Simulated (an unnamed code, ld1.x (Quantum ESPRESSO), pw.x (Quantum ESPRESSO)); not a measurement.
**pw.x on fcc V: one setting changed**

Potential: PAW, ld1.x (Quantum ESPRESSO) 7.5, PBEsol; core [Ne], reference 3s2 3p6 3d3 4s2 4p0; waves: 3s (bound): rcut 1.50, rcutus 1.65 bohr; 4s (bound): rcut 1.50, rcutus 1.65 bohr; 3p (bound): rcut 1.55, rcutus 1.75 bohr; 4p (bound, empty): rcut 1.55, rcutus 1.75 bohr; 3d (bound): rcut 2.20, rcutus 2.50 bohr; 3d channel at 1 Ry: rcut 2.20, rcutus 2.50 bohr; local part: all-electron potential smoothed inside 2.00 bohr (lloc = -1); core correction: Bessel-smoothed model core inside 0.80 bohr; augmentation: GAUSS, radius 1.55 bohr.

The reference run (k-mesh 15³, cutoffs 55/440 Ry, Fermi–Dirac 0.01 Ry, mixing_beta 0.4, conv_thr 1e-9, no spin) gives 0.35 GPa at 13.441 Å³/atom, where all-electron LAPW gives -0.24 GPa. This run, with its own iteration cap, changes electron_maxstep to 2, a wrong or extreme entry chosen on purpose.

```
&control
  calculation='scf', prefix='x', pseudo_dir='./', outdir='./tmp', tstress=.true., disk_io='none'
/
&system
  ibrav=0, nat=1, ntyp=1, ecutwfc=55, ecutrho=440, nbnd=14,
  occupations='smearing', smearing='fd', degauss=0.01
/
&electrons
  conv_thr=1e-09, mixing_beta=0.4, electron_maxstep=2
/
ATOMIC_SPECIES
V 1.0 V.UPF
CELL_PARAMETERS angstrom
  0.00000000 1.88712439 1.88712439
  1.88712439 0.00000000 1.88712439
  1.88712439 1.88712439 0.00000000
ATOMIC_POSITIONS crystal
V 0.0000 0.0000 0.0000
K_POINTS automatic
15 15 15 0 0 0
```

```bash
pw.x < V.scf.in > V.scf.out
```

Q: How does the run end?

A: It does not reach self-consistency within its iteration cap.

```
Message from routine setup:
     using ibrav=0 with symmetry is DISCOURAGED, use correct ibrav instead
     lattice parameter (alat)  =       5.0433  a.u.
     unit-cell volume          =      90.7044 (a.u.)^3
     number of electrons       =        13.00
     number of Kohn-Sham states=           14
     kinetic-energy cutoff     =      55.0000  Ry
     charge density cutoff     =     440.0000  Ry
     scf convergence threshold =      1.0E-09
     Exchange-correlation= SLA  PW   PSX  PSC
     number of k points=   120  Fermi-Dirac smearing, width (Ry)=  0.0100
     iteration #  1     ecut=    55.00 Ry     beta= 0.40
     total energy              =    -211.94398020 Ry
     estimated scf accuracy    <       0.15059820 Ry
     iteration #  2     ecut=    55.00 Ry     beta= 0.40
     total energy              =    -211.98220602 Ry
     estimated scf accuracy    <       0.00594108 Ry
     convergence NOT achieved after   2 iterations: stopping
     Message from routine punch:
     Nothing written, as per user request (disk_io='none')
```

The run took about 5.6 s on one core of a shared host (Neoverse-V1, 32 threads, 247 GiB, load 27).
